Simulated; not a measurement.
Computed with DFT PBE, scalar-relativistic, plane waves, PAW. Each cell gets a short relaxation within its symmetry: 420 eV, a coarse mesh through Γ, smearing of 0.2 eV, at most 16 steps to 0.08 eV/Å and 0.8 GPa. No spin polarisation. Energies are free energies per atom, good to about 0.1 eV/atom between metallic cells, end volumes are rough, and groups of ends are read at 0.1 Å.

Two trial cells of Ta4In3, not yet relaxed:

A.

Space group I4/mmm (No. 139). a = 3.300 Å, b = 3.300 Å, c = 25.070 Å, α = 90.00°, β = 90.00°, γ = 90.00°
```
atom  site  symmetry       x       y       z
  Ta    4e       4mm  0.5000  0.5000  0.3480
  Ta    4e       4mm  0.0000  0.0000  0.2830
  In    4e       4mm  0.5000  0.5000  0.0780
  In    2a     4/mmm  0.0000  0.0000  0.0000
```

B.

Space group I-43m (No. 217). a = 6.974 Å, b = 6.974 Å, c = 6.974 Å, α = 90.00°, β = 90.00°, γ = 90.00°
```json
{"atom": "Ta", "site": "8c", "symmetry": ".3m", "x": "0.2915", "y": "0.2915", "z": "0.2915"}
{"atom": "In", "site": "6b", "symmetry": "-42.m", "x": "0.5000", "y": "0.0000", "z": "0.0000"}
```

Task: Compare their energies before and after the relaxation.

Result: As given, A is lower by 0.72 eV/atom. Relaxed, A is lower by 0.63 eV/atom, so the order holds. A goes from I4/mmm at 19.5 Å³/atom to I4/mmm at 21.8 Å³/atom and gains 0.10 eV/atom. B goes from I-43m at 24.2 Å³/atom to I-43m at 20.6 Å³/atom and gains 0.19 eV/atom. The closest pair in A goes from Ta–Ta at 2.85 Å to Ta–Ta at 2.83 Å. The closest pair in B goes from Ta–In at 2.89 Å to Ta–In at 2.75 Å. At the end: counting all near atoms (those within 1.25 times the shortest distance at each site; a plus sign parts nearer from farther groups; a slash parts the counts of unlike sites), A has Ta 13/8+5, In 12/13 and B has Ta 3+3+6, In 4+8.

These runs have no spin–orbit coupling, which can matter for Ta.

Run times: of two of the runs behind this (PBE cell relaxation; inputs of 7 atoms), the shorter took 11 s of wall time and the longer 2.7 min, on one thread of Intel Xeon Platinum 8375C (Ice Lake). Launch command: `dft run input.yaml --threads 1 --pin off --max-ram 2560MiB --backend cpu --events-out ev --progress --plain --runs-dir out`. The hosts were shared, so the times are rough. The program was a development build.
